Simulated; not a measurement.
The calculation used an electronic-structure code, DFT PBE, scalar-relativistic, plane waves, PAW. All cells share a 420 eV cutoff and Γ-centred k meshes spaced at most about 0.3 Å⁻¹ (about 0.25 or finer for metals, 2π included). No spin polarisation in the final relaxations.

These are static total energies at zero pressure. All come from trial cells, and lower structures may exist.

Question: These unrelaxed guesses for HfBi₂O₂ are each relaxed within their symmetry. Order them by the energy at which they end, lowest first.
A.

Space group I4/mmm (No. 139). a = 3.712 Å, b = 3.712 Å, c = 13.231 Å, α = 90.00°, β = 90.00°, γ = 90.00°
```json
{"atom": "Hf", "site": "2a", "symmetry": "4/mmm", "x": "0.0000", "y": "0.0000", "z": "0.0000"}
{"atom": "Bi", "site": "4e", "symmetry": "4mm", "x": "0.0000", "y": "0.0000", "z": "0.3302"}
{"atom": "O", "site": "4e", "symmetry": "4mm", "x": "0.0000", "y": "0.0000", "z": "0.1399"}
```

B.

Space group P-6m2 (No. 187). a = 4.020 Å, b = 4.020 Å, c = 8.159 Å, α = 90.00°, β = 90.00°, γ = 120.00°
```
atom  site  symmetry       x       y       z
  Hf    1b      -6m2  0.0000  0.0000  0.5000
  Bi    2i       3m. 0.6667  0.3333  0.8143
   O    2h       3m. 0.3333  0.6667  0.3154
```

C.

Space group I4/mmm (No. 139). a = 5.788 Å, b = 5.788 Å, c = 6.810 Å, α = 90.00°, β = 90.00°, γ = 90.00°
```csv
atom,site,symmetry,x,y,z
Hf,2a,4/mmm,0.0000,0.0000,0.0000
Bi,4d,-4m2,0.0000,0.5000,0.2500
O,4c,mmm.,0.0000,0.5000,0.0000
```

D.

Space group P6/mmm (No. 191). a = 4.360 Å, b = 4.360 Å, c = 7.312 Å, α = 90.00°, β = 90.00°, γ = 120.00°
| atom | site | symmetry | x | y | z |
| --- | --- | --- | --- | --- | --- |
| Hf | 1a | 6/mmm | 0.0000 | 0.0000 | 0.0000 |
| Bi | 2e | 6mm | 0.0000 | 0.0000 | 0.6541 |
| O | 2c | -6m2 | 0.3333 | 0.6667 | 0.0000 |

Answer: B (ends in P-6m2, 0 meV/atom), C (ends in I4/mmm, 254 meV/atom), D (ends in P6/mmm, 0.44 eV/atom), A (ends in I4/mmm, 0.67 eV/atom).

Weakly bound directions are ill-defined at this level, which has no dispersion term (P-6m2), and this can change margins and order among such cells. Spin–orbit coupling, which can matter for Bi and Hf, is left out. Cells relaxed within their symmetry can be saddle points. Some candidate types were left out of the draw beforehand, so a known form may be missing.

Time and hardware: 4 of the runs behind this (PBE cell relaxation; inputs of 5 atoms) took 31 s to 3.8 min of wall time each, on one thread of Intel Xeon 6975P-C (Granite Rapids). Launch command: `dft run input.yaml --threads 1 --pin off --max-ram 2560MiB --backend cpu --events-out ev --progress --plain --runs-dir out`. The hosts were shared, so the times are rough. The program was a development build.
